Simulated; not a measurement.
Cs: pressure and energy change per atom against volume scale

Results calculated with an electronic-structure code, not measured. Plane-wave DFT, scalar-relativistic PAW made under PBE with cores redone for the functional, no dispersion; the given relaxed cell is scaled uniformly, energy at zero smearing counts from the unscaled cell, pressure at the given Fermi-Dirac smearing is positive in compression.

The cell before it is scaled or strained (space group P6_3/mmc, No. 194):
```
Cs
1.0
      5.4792     0.0000     0.0000
     -2.7396     4.7452     0.0000
      0.0000     0.0000    17.9703
Cs
4
Direct
  1.00000 1.00000 1.00000
  1.00000 1.00000 0.50000
  0.33333 0.66667 0.25000
  0.66667 0.33333 0.75000
```

Settings of every row: spin polarised no; functional PBE; wave cutoff 420 eV; smearing width 0.1 eV; k mesh 8x8x2.

Atom starting moment: 0 on all atoms.

Limits: no spin-orbit coupling, which can matter with elements this heavy; the cell comes from a prototype or a list of computed structures and needn't be the stable phase.

```
row  volume scale  V (Å³/atom)  pressure (GPa)  energy change per atom (meV)
  1          0.88       102.79            0.32                         14.08
  2          0.92      107.462             0.2                          6.21
  3          0.96      112.134               ?                             ?
  4          1.04      121.479           -0.06                          0.66
  5          1.08      126.151           -0.12                           3.3
  6          1.12      130.823           -0.17                          7.58
```

Question: what pressure and energy change per atom should row 3 give?

Worked fit of pressure. Take u = (V_r/V)^(2/3) − 1 with V_r = 121.48 Å³ an atom, which is twice the finite (Eulerian) strain; such expansions in the strain, on which the Birch-Murnaghan equation of state is built, carry the rest volume and the bulk modulus. The shown rows have u = 0.11781, 0.08518, 1e-05, -0.02484, -0.0482. Least squares give pressure = −0.06 + 2.564 × u + 5.61 × u² GPa; a straight line predicts inner rows, each left out in turn, worse (root mean square 0.016 against 0.00077 GPa). All shown rows lie on it to the printed digit. The pressure vanishes at u = 0.0223, or V = 117.5 Å³ an atom, and there the bulk modulus at fixed shape and fractions is B = −V dP/dV = (2/3)(1 + u) dP/du = 1.92 GPa. Letting shape and atoms relax would as a rule lower it, by much in layered, chain or molecular crystals. The withheld row has u = 0.05482, so the fit gives −0.06 + 2.564 × (0.05482) + 5.61 × (0.05482)² = 0.10 GPa.

The calculation gave 0.1 GPa. The fit meets it to the printed digit.

Worked fit of energy change per atom. Take u = (V_r/V)^(2/3) − 1 with V_r = 121.48 Å³ an atom, which is twice the finite (Eulerian) strain; such expansions in the strain, on which the Birch-Murnaghan equation of state is built, carry the rest volume and the bulk modulus. The shown rows have u = 0.11781, 0.08518, 1e-05, -0.02484, -0.0482. Least squares give energy change per atom = 0.704 − 67.526 × u + 1540.38 × u² meV; a straight line predicts inner rows, each left out in turn, worse (root mean square 4.3 against 0.11 meV). The rows lie off it by -0.05, 0.08, -0.04, -0.03, 0.04 (root mean square 0.051 meV). The withheld row has u = 0.05482, so the fit gives 0.704 − 67.526 × (0.05482) + 1540.38 × (0.05482)² = 1.63 meV.

The calculation gave 1.7 meV. The fit lies 0.07 meV (4.1 % of the value, 0.52 % of the column's range) below it; its largest miss of a shown row is 0.08 meV.

Cost: 7 timed runs behind this (PBE equation of state; inputs of 4 atoms) took 25 to 41 s of wall time each (median 31 s), on one thread of Intel Xeon Platinum 8259CL (Skylake/Cascade Lake). Launch command: `dft run input.yaml --threads 1 --pin off --max-ram 3584MiB --backend cpu --events-out ev --progress --plain --runs-dir out`. The hosts were shared, so the times are rough. The program was a development build.
